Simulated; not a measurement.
**Zn2SeS: the cell at several levels of theory**

How does the equilibrium cell of an ordered 4-atom cell of Zn2SeS on the rocksalt lattice (P4/mmm) depend on the functional? It is relaxed with PBE and r2SCAN. This is a trial cell built on a prototype, not taken from a measured structure, and it needn't be the compound's ground state.

Code: an electronic-structure code. PAW datasets, plane waves, zero pressure. Computed, not measured; no magnetism was allowed, and the structure may never have been made.

### 1 The system as given

This is the cell as the run starts from it, not yet at rest; its lengths are not the crystal's.

Space group P4/mmm (No. 123), tetragonal; a = 3.424 Å, c = 4.842 Å in the conventional setting, 14.19 Å³ an atom. Near S stand 6 Zn at 2.42 Å; near Zn stand 2 S at 2.42 Å and 4 Se at 2.42 Å; near Se stand 6 Zn at 2.42 Å; near Zn stand 2 Se at 2.42 Å and 4 S at 2.42 Å.

Coordinates:

```cif
data_structure
_symmetry_space_group_name_H-M 'P 1'
_symmetry_Int_Tables_number 1
_cell_length_a 3.4239
_cell_length_b 3.4239
_cell_length_c 4.8421
_cell_angle_alpha 90.000
_cell_angle_beta 90.000
_cell_angle_gamma 90.000
_cell_volume 56.76
loop_
_atom_site_label
_atom_site_type_symbol
_atom_site_fract_x
_atom_site_fract_y
_atom_site_fract_z
_atom_site_occupancy
S1 S 0.00000 0.00000 0.00000 1
Zn1 Zn 0.00000 0.00000 0.50000 1
Se1 Se 0.50000 0.50000 0.50000 1
Zn2 Zn 0.50000 0.50000 0.00000 1
```

### 2 PBE: cell and atoms

File input.yaml:

```yaml
crystal:
  lattice:
    - [3.4238612391, 0.0, 0.0]
    - [0.0, 3.4238612391, 0.0]
    - [0.0, 0.0, 4.842071]
  atoms:
    - { symbol: S, position: [0.0, 0.0, 0.0] }
    - { symbol: Zn, position: [0.0, 0.0, 0.5] }
    - { symbol: Se, position: [0.5, 0.5, 0.5] }
    - { symbol: Zn, position: [0.5, 0.5, 0.0] }
kpoints:
  mp_grid: { grid: [6, 6, 6] }
hamiltonian:
  xc: pbe
scf:
  occupations: { method: fermi_dirac, width: 0.02 }
relax:
  f_tol: 0.005
  cell: {}
```

Started as:

```bash
$ dft run input.yaml --threads 2 --pin off --max-ram 2211MiB --backend cpu --events-out ev --progress --plain --runs-dir out
```

Log:

```text
Warning: RAYON_NUM_THREADS=2 ignored (pool sized by the plan → 2); use --threads N
Engine: dft, aarch64-unknown-linux-gnu
Pseudopotentials: kind: paw
Pseudopotential: S, paw, valence charge 6, recommended cutoff 420 eV (normal), S.paw
Pseudopotential: Zn, paw, valence charge 12, recommended cutoff 420 eV (normal), Zn.paw
Pseudopotential: Se, paw, valence charge 16, recommended cutoff 420 eV (normal), Se.paw
Functional definition: PBE
  parameter kappa = 0.804
  parameter beta = 0.06672455060314922
  exchange = pbe_x(kappa = kappa, mu = beta*pi^2/3)
  correlation = pbe_c(beta = beta)
Crystal: 4 atoms, lattice volume = 56.763 Å³
Basis set: ecut = 420 eV, 1093 PW (Γ), exchange–correlation on 48×48×72 points (8 copies of the dense FFT grid, shifted against one another)
Bands: 28, of which v1, the nominal top of the filled ones, is band 23 counted from 1 (22 counted from 0)
Symmetry: 16 space group operations
Space group: P4/mmm (ITA 123), of the structure as read, at distance tolerance 3.8e-5 Å
k-points: 40 of 216
Non-local potential: S, projectors of the file, l = 0: 2, l = 1: 2, l = 2: 2
Non-local potential: Zn, projectors of the file, l = 0: 2, l = 1: 2, l = 2: 3, l = 3: 1
Non-local potential: Se, projectors of the file, l = 0: 2, l = 1: 2, l = 2: 3, l = 3: 1
PAW form: soft (Blöchl's): semilocal exchange-correlation on the pseudo side does not see the compensation charge
PAW one-centre angular grid: S, 110 points (default); XC on 64 Gauss nodes
PAW one-centre angular grid: Zn, 590 points (default); XC on 64 Gauss nodes
PAW one-centre angular grid: Se, 590 points (default); XC on 64 Gauss nodes
Initial density: superposition of atomic densities (neutral atoms: chi_scale 0, normalization atom), corrected by the library's trained network
Initial wavefunctions: pseudopotential atomic-orbital guess
Functional: x = pbe(κ = 0.804, μ = 0.2195149727645171), c = pbe(β = 0.06672455060314922)
SCF iter   1: F=—  HF=-13009.715851 eV  |F-HF|=—  |Δ(HF+E_count)|=         —  Δρ=2.43e-3  dr2=5.60e-3  ethr=1.77e-3  ⟨swp⟩=5.9  Hψ=5159  notcnv=0
preconditioner: auto → Resta (q_TF=auto, 2.634 Å⁻¹)  ε∞=7.1  [insulator: Δε(μ)=0.077 eV  Ē_g=11.935 eV  σ=0.020 eV  W_gap=0.65  n_scr=20 (ndim 8)  ℏωp=29.6 eV  f_vac=0.000  D(μ)=0.57/eV (n_scr^D=2)  ε∞_Penn≈7.1]
SCF iter   2: F=—  HF=-13009.714117 eV  |F-HF|=—  |Δ(HF+E_count)|=   1.73e-3  Δρ=8.61e-4  dr2=7.46e-4  ethr=1.22e-5  ⟨swp⟩=2.6  Hψ=2478  notcnv=0  defer=35
SCF iter   3: F=—  HF=-13009.714037 eV  |F-HF|=—  |Δ(HF+E_count)|=   7.99e-5  Δρ=5.50e-4  dr2=1.83e-4  ethr=1.62e-6  ⟨swp⟩=2.0  Hψ=1790  notcnv=0  defer=35
SCF iter   4: F=—  HF=-13009.713993 eV  |F-HF|=—  |Δ(HF+E_count)|=   4.38e-5  Δρ=1.85e-4  dr2=2.07e-5  ethr=3.97e-7  ⟨swp⟩=2.0  Hψ=1731  notcnv=0  defer=35
SCF iter   5: F=—  HF=-13009.714105 eV  |F-HF|=—  |Δ(HF+E_count)|=   1.12e-4  Δρ=6.10e-5  dr2=2.71e-6  ethr=4.51e-8  ⟨swp⟩=2.0  Hψ=2009  notcnv=0  defer=35
SCF iter   6: F=—  HF=-13009.714103 eV  |F-HF|=—  |Δ(HF+E_count)|=   2.24e-6  Δρ=3.23e-5  dr2=5.60e-7  ethr=5.90e-9  ⟨swp⟩=2.0  Hψ=2008  notcnv=0  defer=35
SCF iter   7: F=—  HF=-13009.714103 eV  |F-HF|=—  |Δ(HF+E_count)|=   1.62e-7  Δρ=2.19e-5  dr2=1.54e-7  ethr=1.22e-9  ⟨swp⟩=2.0  Hψ=2010  notcnv=0  defer=35
SCF iter   8: F=-13009.714103 eV  HF=-13009.714103 eV  |F-HF|=1.97e-8  |Δ(HF+E_count)|=   9.28e-8  Δρ=5.07e-6  dr2=1.30e-8  ethr=2.17e-10  ⟨swp⟩=4.8  Hψ=4494  notcnv=0
SCF 1 converged in 8 iterations: F = -13009.714103 eV  dr2 = 1.30e-8
relax step   1: F+E_penalty+E_count = -13009.71410326 eV  Δ(F+E_penalty+E_count) = +0.000e0 eV  max|allowed force component| = 2.135e-29 eV/Å  Δτ_max = 0.0000 Å  P = +31.723 GPa  Ω = 56.763 Å³  (8 SCF iters, dr2 threshold 1.00e-7 eV, accepted)
Crystal: 4 atoms, lattice volume = 65.462 Å³
Basis set: ecut = 420 eV, 1265 PW (Γ), exchange–correlation on 48×48×72 points (8 copies of the dense FFT grid, shifted against one another)
Initial density: handed on by an earlier stage of this run
Initial wavefunctions: those handed on with the density
iter 1 solved again at ethr=7.10e-5 eV; its pass at ethr=3.10e-3 eV (dr2=3.27e-2 eV) is discarded
SCF iter   1: F=—  HF=-13010.752273 eV  |F-HF|=—  |Δ(HF+E_count)|=         —  Δρ=5.95e-3  dr2=3.24e-2  ethr=7.10e-5  ⟨swp⟩=1.9  Hψ=7458  notcnv=0
preconditioner: auto → Kerker (q_TF=auto, 2.572 Å⁻¹)  [metal: Δε(μ)=0.024 eV  Ē_g=11.229 eV  σ=0.020 eV  W_gap=0.29  n_scr=20 (ndim 8)  ℏωp=27.5 eV  f_vac=0.000  D(μ)=1.55/eV (n_scr^D=6)]
SCF iter   2: F=—  HF=-13010.748389 eV  |F-HF|=—  |Δ(HF+E_count)|=   3.88e-3  Δρ=3.60e-3  dr2=9.47e-3  ethr=7.04e-5  ⟨swp⟩=2.5  Hψ=1440  notcnv=0
preconditioner: auto → Resta (q_TF=auto, 2.572 Å⁻¹)  ε∞=7.0  [insulator: Δε(μ)=0.062 eV  Ē_g=11.239 eV  σ=0.020 eV  W_gap=0.62  n_scr=20 (ndim 8)  ℏωp=27.5 eV  f_vac=0.000  D(μ)=1.32/eV (n_scr^D=6)  ε∞_Penn≈7.0]
SCF iter   3: F=—  HF=-13010.749399 eV  |F-HF|=—  |Δ(HF+E_count)|=   1.01e-3  Δρ=1.69e-3  dr2=1.49e-3  ethr=2.06e-5  ⟨swp⟩=3.0  Hψ=2122  notcnv=0
SCF iter   4: F=—  HF=-13010.748734 eV  |F-HF|=—  |Δ(HF+E_count)|=   6.65e-4  Δρ=7.37e-4  dr2=3.06e-4  ethr=3.25e-6  ⟨swp⟩=2.0  Hψ=1946  notcnv=0
SCF iter   5: F=—  HF=-13010.748986 eV  |F-HF|=—  |Δ(HF+E_count)|=   2.52e-4  Δρ=1.76e-4  dr2=1.46e-5  ethr=6.65e-7  ⟨swp⟩=2.0  Hψ=1991  notcnv=0  defer=2
SCF iter   6: F=—  HF=-13010.748992 eV  |F-HF|=—  |Δ(HF+E_count)|=   6.12e-6  Δρ=8.00e-5  dr2=3.66e-6  ethr=3.18e-8  ⟨swp⟩=2.0  Hψ=2034  notcnv=0  defer=2
SCF iter   7: F=—  HF=-13010.748991 eV  |F-HF|=—  |Δ(HF+E_count)|=   1.07e-6  Δρ=3.73e-5  dr2=5.75e-7  ethr=7.97e-9  ⟨swp⟩=2.0  Hψ=2034  notcnv=0  defer=2
SCF iter   8: F=-13010.748991 eV  HF=-13010.748991 eV  |F-HF|=2.91e-7  |Δ(HF+E_count)|=   6.83e-8  Δρ=1.58e-5  dr2=1.20e-7  ethr=8.70e-10  ⟨swp⟩=5.0  Hψ=4667  notcnv=0
SCF 2 converged in 8 iterations: F = -13010.748991 eV  dr2 = 1.20e-7
relax step   2: F+E_penalty+E_count = -13010.74899117 eV  Δ(F+E_penalty+E_count) = -1.035e0 eV  max|allowed force component| = 6.094e-29 eV/Å  Δτ_max = 0.0000 Å  P = +9.211 GPa  Ω = 65.462 Å³  energy of the carried Pulay correction = -5.713e-3 eV  (8 SCF iters, dr2 threshold 4.00e-7 eV, accepted)
Crystal: 4 atoms, lattice volume = 69.832 Å³
Basis set: ecut = 420 eV, 1393 PW (Γ), exchange–correlation on 48×48×72 points (8 copies of the dense FFT grid, shifted against one another)
iter 1 solved again at ethr=1.38e-5 eV; its pass at ethr=3.10e-3 eV (dr2=6.35e-3 eV) is discarded
SCF iter   1: F=—  HF=-13010.902391 eV  |F-HF|=—  |Δ(HF+E_count)|=         —  Δρ=2.30e-3  dr2=6.07e-3  ethr=1.38e-5  ⟨swp⟩=2.0  Hψ=6960  notcnv=0
preconditioner: auto → Kerker (q_TF=auto, 2.545 Å⁻¹)  [metal: Δε(μ)=0.040 eV  Ē_g=10.919 eV  σ=0.020 eV  W_gap=0.45  n_scr=20 (ndim 8)  ℏωp=26.7 eV  f_vac=0.000  D(μ)=1.46/eV (n_scr^D=6)]
SCF iter   2: F=—  HF=-13010.901530 eV  |F-HF|=—  |Δ(HF+E_count)|=   8.60e-4  Δρ=1.45e-3  dr2=1.64e-3  ethr=1.32e-5  ⟨swp⟩=2.9  Hψ=1903  notcnv=0
preconditioner: auto → Resta (q_TF=auto, 2.545 Å⁻¹)  ε∞=6.9  [insulator: Δε(μ)=0.055 eV  Ē_g=10.936 eV  σ=0.020 eV  W_gap=0.58  n_scr=20 (ndim 8)  ℏωp=26.7 eV  f_vac=0.000  D(μ)=1.34/eV (n_scr^D=6)  ε∞_Penn≈6.9]
SCF iter   3: F=—  HF=-13010.901654 eV  |F-HF|=—  |Δ(HF+E_count)|=   1.24e-4  Δρ=6.60e-4  dr2=2.99e-4  ethr=3.57e-6  ⟨swp⟩=2.0  Hψ=1956  notcnv=0
SCF iter   4: F=—  HF=-13010.901568 eV  |F-HF|=—  |Δ(HF+E_count)|=   8.55e-5  Δρ=2.99e-4  dr2=5.61e-5  ethr=6.51e-7  ⟨swp⟩=2.2  Hψ=1870  notcnv=0
SCF iter   5: F=—  HF=-13010.901598 eV  |F-HF|=—  |Δ(HF+E_count)|=   2.94e-5  Δρ=7.25e-5  dr2=3.42e-6  ethr=1.22e-7  ⟨swp⟩=2.0  Hψ=1778  notcnv=0
SCF iter   6: F=—  HF=-13010.901602 eV  |F-HF|=—  |Δ(HF+E_count)|=   3.73e-6  Δρ=4.22e-5  dr2=6.38e-7  ethr=7.44e-9  ⟨swp⟩=2.0  Hψ=2044  notcnv=0
SCF iter   7: F=-13010.901601 eV  HF=-13010.901601 eV  |F-HF|=1.53e-8  |Δ(HF+E_count)|=   5.07e-7  Δρ=1.01e-5  dr2=4.30e-8  ethr=8.70e-10  ⟨swp⟩=5.0  Hψ=4602  notcnv=0
SCF 3 converged in 7 iterations: F = -13010.901601 eV  dr2 = 4.30e-8
relax step   3: F+E_penalty+E_count = -13010.90160100 eV  Δ(F+E_penalty+E_count) = -1.526e-1 eV  max|allowed force component| = 2.120e-30 eV/Å  Δτ_max = 0.0000 Å  P = +2.528 GPa  Ω = 69.832 Å³  energy of the carried Pulay correction = -8.288e-3 eV  (7 SCF iters, dr2 threshold 4.00e-7 eV, accepted)
[... 13 lines left out ...]
relax step   4: F+E_penalty+E_count = -13010.91587114 eV  Δ(F+E_penalty+E_count) = -1.427e-2 eV  max|allowed force component| = 1.622e-29 eV/Å  Δτ_max = 0.0000 Å  P = -0.437 GPa  Ω = 72.331 Å³  energy of the carried Pulay correction = -9.684e-3 eV  (7 SCF iters, dr2 threshold 4.00e-7 eV, accepted)
[... 9 lines left out ...]
relax step   5: F+E_penalty+E_count = -13010.91664075 eV  Δ(F+E_penalty+E_count) = -7.696e-4 eV  max|allowed force component| = 8.973e-30 eV/Å  Δτ_max = 0.0000 Å  P = -0.003 GPa  Ω = 71.937 Å³  energy of the carried Pulay correction = -9.467e-3 eV  (4 SCF iters, dr2 threshold 4.00e-7 eV, accepted)
[... 15 lines left out ...]
relax step   6: F+E_penalty+E_count = -13010.92831871 eV  Δ(F+E_penalty+E_count) = -1.168e-2 eV  max|allowed force component| = 9.318e-30 eV/Å  Δτ_max = 0.0000 Å  P = +0.115 GPa  Ω = 71.937 Å³  stress off target by 1.39e-1 GPa  SCF on the basis re-selected at this cell (its energy is not comparable with the rows above)  (10 SCF iters)
[... 9 lines left out ...]
relax step   7: F+E_penalty+E_count = -13010.92832076 eV  Δ(F+E_penalty+E_count) = -2.057e-6 eV  max|allowed force component| = 2.416e-30 eV/Å  Δτ_max = 0.0000 Å  P = +0.003 GPa  Ω = 72.043 Å³  energy of the carried Pulay correction = -4.832e-5 eV  (4 SCF iters, dr2 threshold 4.84e-8 eV, accepted)
iter 1 solved again at ethr=6.08e-8 eV; its pass at ethr=3.10e-3 eV (dr2=2.80e-5 eV) is discarded
SCF iter   1: F=—  HF=-13010.928268 eV  |F-HF|=—  |Δ(HF+E_count)|=         —  Δρ=2.00e-5  dr2=5.55e-8  ethr=6.08e-8  ⟨swp⟩=2.9  Hψ=7798  notcnv=0
preconditioner: auto → Resta (q_TF=auto, 2.532 Å⁻¹)  ε∞=6.9  [insulator: Δε(μ)=0.051 eV  Ē_g=10.800 eV  σ=0.020 eV  W_gap=0.55  n_scr=20 (ndim 8)  ℏωp=26.2 eV  f_vac=0.000  D(μ)=1.35/eV (n_scr^D=6)  ε∞_Penn≈6.9]
SCF iter   2: F=—  HF=-13010.928364 eV  |F-HF|=—  |Δ(HF+E_count)|=   9.67e-5  Δρ=1.11e-5  dr2=2.69e-8  ethr=1.21e-10  ⟨swp⟩=2.0  Hψ=1960  notcnv=0
SCF iter   3: F=—  HF=-13010.928365 eV  |F-HF|=—  |Δ(HF+E_count)|=   3.47e-7  Δρ=4.46e-6  dr2=7.71e-9  ethr=5.85e-11  ⟨swp⟩=2.0  Hψ=1666  notcnv=0
SCF iter   4: F=—  HF=-13010.928365 eV  |F-HF|=—  |Δ(HF+E_count)|=   2.58e-8  Δρ=1.28e-6  dr2=3.67e-10  ethr=1.68e-11  ⟨swp⟩=2.0  Hψ=1707  notcnv=0
SCF iter   5: F=—  HF=-13010.928365 eV  |F-HF|=—  |Δ(HF+E_count)|=   5.83e-9  Δρ=5.58e-7  dr2=1.85e-10  ethr=1.00e-12  ⟨swp⟩=2.0  Hψ=2016  notcnv=0
SCF iter   6: F=—  HF=-13010.928365 eV  |F-HF|=—  |Δ(HF+E_count)|=  1.38e-10  Δρ=4.33e-7  dr2=5.97e-11  ethr=1.00e-12  ⟨swp⟩=2.2  Hψ=1777  notcnv=0
SCF iter   7: F=-13010.928365 eV  HF=-13010.928365 eV  |F-HF|=1.82e-12  |Δ(HF+E_count)|=  1.82e-12  Δρ=6.04e-8  dr2=2.13e-12  ethr=1.00e-12  ⟨swp⟩=4.2  Hψ=3950  notcnv=0
SCF 8 converged in 7 iterations: F = -13010.928365 eV  dr2 = 2.13e-12
relax step   8: F+E_penalty+E_count = -13010.92836470 eV  Δ(F+E_penalty+E_count) = -4.394e-5 eV  max|allowed force component| = 4.625e-30 eV/Å  Δτ_max = 0.0000 Å  P = +0.003 GPa  Ω = 72.043 Å³  stress off target by 3.80e-3 GPa  SCF on the basis re-selected at this cell (its energy is not comparable with the rows above)  (7 SCF iters)
basis re-selected at this cell: Δ(F+E_penalty+E_count) = -4.394e-5 eV, ΔP = -0.000 GPa vs the last step (what re-selecting the basis moved, of the pressure what is left beyond the Pulay correction that the steps carried, after the strain that the cell walked since its last selection, with what the two solves' SCF thresholds leave and, on support functions, any second-order correction that the steps lacked; it is no measure of the basis error at this ecutwfc). This SCF's stress stands 3.80e-3 GPa from its target on what of the cell is left free (relax.cell.stress_tol is 5.00e-2 GPa) and its largest allowed force component is 4.63e-30 eV/Å (relax.f_tol is 5.00e-3 eV/Å): within both
SCF converged after 7 iterations
Free energy (F): -13010.928365 eV
Harris-Foulkes:  -13010.928365 eV  (|F-HF|=1.82e-12)
Internal energy: -13010.926573 eV  (E = F + TS)
E sigma→0 (E₀):  -13010.927469 eV
Entropy (-TS):   -0.001792 eV (-0.448 meV/atom)
Fermi energy:    8.724907 eV
--- Per-component energies (eV) ---
  E_band       = -281.352011
  E_kinetic    = 487.055832
  E_local      = -5910.918658  (includes V_loc(G=0)·N_el)
  E_nonlocal   = 665.719920
  E_hartree    = 2676.805831
  E_xc         = -474.322940
  E_vxc        = -287.938987  (∫ρ·V_xc dr)
  E_paw        = -6172.608463  (= ΣΔE_a)
  E_vpaw       = -588.880485  (= ΣTr[D̂ρ^β])
  E_aug_tail   = -0.001311  (compensation charges beyond the density's cutoff)
  E_ewald      = -4282.656784
  E_smearing   = -0.001792  (= −TS)
  E_closure    = -0.000000  (closes the sum)
  Σ components = -13010.928365   (vs F -13010.928365, Δ=0.00e0)
--- Forces (eV/Å), atoms counted from 1 ---
  atom   1  S      0.00000000     0.00000000     0.00000000
  atom   2  Zn     0.00000000     0.00000000     0.00000000
  atom   3  Se     0.00000000     0.00000000     0.00000000
  atom   4  Zn     0.00000000     0.00000000     0.00000000
  max |Σ_I F_I| component: 6.74e-30 eV/Å
--- Stress (GPa, compression-positive) ---
        0.001933       0.000000       0.000000
        0.000000       0.001933       0.000000
        0.000000       0.000000       0.003797
  P = ⅓ Tr σ = 0.0026 GPa (0.026 kbar)
--- Relaxed structure (6 steps of the walk, 6 accepted, 2 SCFs on fresh bases) ---
  F+E_penalty+E_count = -13010.92836470 eV   max|allowed force component| = 4.625e-30 eV/Å   (the final SCF, on the basis selected at the relaxed cell)
  cell:  # Å, volume = 72.0426 Å³
    - [3.711155509465254, 3.109902940116382e-33, 0.0]
    - [3.109902940116382e-33, 3.711155509465254, 0.0]
    - [0.0, 0.0, 5.230836408704279]
  atoms:
    - { symbol: S, position: [-1.2295297180293714e-35, -4.291552244430616e-39, 0.0] }
    - { symbol: Zn, position: [-1.9326576377568834e-35, -8.583104488861232e-40, 0.49999999999999994] }
    - { symbol: Se, position: [0.5, 0.5, 0.49999999999999994] }
    - { symbol: Zn, position: [0.5, 0.5, 0.0] }
```

Wall time 13 s (2 threads of Arm Neoverse V2, shared host); peak memory 0.4 GiB.

Ionic steps:

```csv
step,energy change (meV/atom),largest force (eV/Å),pressure (GPa),volume (Å³/atom)
1,0.0,0.0000,31.72,14.191
2,-258.7,0.0000,9.21,16.366
3,-296.9,0.0000,2.53,17.458
4,-300.4,0.0000,-0.44,18.083
5,-300.6,0.0000,0.00,17.984
6,-303.6,0.0000,0.12,17.984
7,-303.6,0.0000,0.00,18.011
8,-303.6,0.0000,0.00,18.011
```

Step 6 solves the same cell on a plane-wave basis chosen anew, so the energy can jump there without a move.

The table lists every geometry solved, with passes on a fresh basis, whose energies don't compare exactly with the rows above.

|  | before | after | change |
| --- | --- | --- | --- |
| a (Å) | 3.424 | 3.711 | +8.39 % |
| c (Å) | 4.842 | 5.231 | +8.03 % |
| volume (Å³/atom) | 14.191 | 18.011 | +26.92 % |
| shortest distance (Å) | 2.421 | 2.615 | +8.03 % |
| space group | P4/mmm | P4/mmm | same |

[end of part 1 of 2]
